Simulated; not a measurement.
Computed with DFT PBE, scalar-relativistic, plane waves, PAW. All cells share a 420 eV cutoff and Γ-centred k meshes spaced at most about 0.3 Å⁻¹ (about 0.25 or finer for metals, 2π included). No spin polarisation.

These are static total energies at zero pressure.

Two forms of AlIn2As2P were relaxed alike.

A.

```cif
data_structure
_symmetry_space_group_name_H-M 'P4mm'
_symmetry_Int_Tables_number 99
_cell_length_a 4.5546
_cell_length_b 4.5546
_cell_length_c 9.1361
_cell_angle_alpha 90.000
_cell_angle_beta 90.000
_cell_angle_gamma 90.000
_cell_volume 189.52
loop_
_atom_site_label
_atom_site_type_symbol
_atom_site_symmetry_multiplicity
_atom_site_Wyckoff_symbol
_atom_site_fract_x
_atom_site_fract_y
_atom_site_fract_z
_atom_site_occupancy
Al1 Al 1 a 0.00000 0.00000 0.78316 1
In1 In 1 b 0.50000 0.50000 0.19586 1
In2 In 1 a 0.00000 0.00000 0.10960 1
P1 P 1 a 0.00000 0.00000 0.52021 1
As1 As 2 c 0.50000 0.00000 0.41343 1
```

B.

```cif
data_structure
_symmetry_space_group_name_H-M 'P4/mmm'
_symmetry_Int_Tables_number 123
_cell_length_a 5.0725
_cell_length_b 5.0725
_cell_length_c 5.7407
_cell_angle_alpha 90.000
_cell_angle_beta 90.000
_cell_angle_gamma 90.000
_cell_volume 147.71
loop_
_atom_site_label
_atom_site_type_symbol
_atom_site_symmetry_multiplicity
_atom_site_Wyckoff_symbol
_atom_site_fract_x
_atom_site_fract_y
_atom_site_fract_z
_atom_site_occupancy
Al1 Al 1 b 0.00000 0.00000 0.50000 1
In1 In 2 h 0.50000 0.50000 0.25915 1
P1 P 1 a 0.00000 0.00000 0.00000 1
As1 As 2 f 0.00000 0.50000 0.00000 1
```

Task: Which would you expect to be lower, and how large is the difference?

Result: B is lower, by 154 meV/atom. A has space group P4mm (No. 99), 31.6 Å³/atom and no gap on its mesh; B has space group P4/mmm (No. 123), 24.6 Å³/atom and no gap. Counting As or P atoms around Al and In (for each partner element, those within 1.25 times its shortest distance or 1.15 times the sum of covalent radii, where it is the nearest in units of that sum or under 1.3; the shortest distance is added where it is long for a bond; a slash parts the counts of unlike sites), A has Al 1, In 4/4 from 3.6 Å and B has Al 2 from 2.9 Å, In 4. The denser one is the lower, and pressure would at first widen the difference. Even the lower one lies +0.31 eV/atom against the reference forms of the elements (uncorrected), so neither is stable at this level. In A, around Al lie 1 P at 2.40 Å and 1 In at 2.98 Å; In on its first site is surrounded by 4 As at 3.02 Å and 4 In at 3.32 Å; P has 1 Al at 2.40 Å, 4 As at 2.48 Å and 1 In at 3.75 Å; As has 2 P at 2.48 Å, 2 In at 3.02 Å, 4 As at 3.22 Å and 2 In at 3.59 Å; 1 more site not described. In B, Al is surrounded by 2 P at 2.87 Å; In has 1 In at 2.77 Å, 4 As at 2.94 Å and 1 In at 2.98 Å; P is surrounded by 4 As at 2.54 Å and 2 Al at 2.87 Å; As is surrounded by 2 P at 2.54 Å and 4 In at 2.94 Å. Both come from invented guesses. The lowest form computed isn't among them: it has space group P6/mmm (No. 191), 21.0 Å³/atom and lies 199 meV/atom below the best shown.

Cells relaxed within their symmetry can be saddle points. Some types were kept out of the candidates beforehand, so the set may lack a known form.

B's advantage can't come from better Al–P bonding: A has the one Al–P contact of normal bond length, at 2.40 Å, while the two in B are stretched to 2.87 Å. The gain more probably comes from closer In–As contacts, a short In–In contact at 2.77 Å and a less open packing, which together outweigh the weakened Al–P interaction.

Both forms place P next to As, and these contacts too are longer than ordinary single bonds. The composition has the electron count of a III–V semiconductor, for which a tetrahedral network with only cation–anion bonds would fill the bonding states and leave a gap. Here like atoms meet and Al is poorly coordinated, which suggests that the missing gap and the positive formation energy reflect the arrangements rather than the composition. Ordinary III–V compounds of these elements are bound relative to the elements, whereas even the lowest form computed is not. The ordering of A and B therefore ranks two unfavourable arrangements and says little about whether a tetrahedral alloy of this composition would mix or separate.
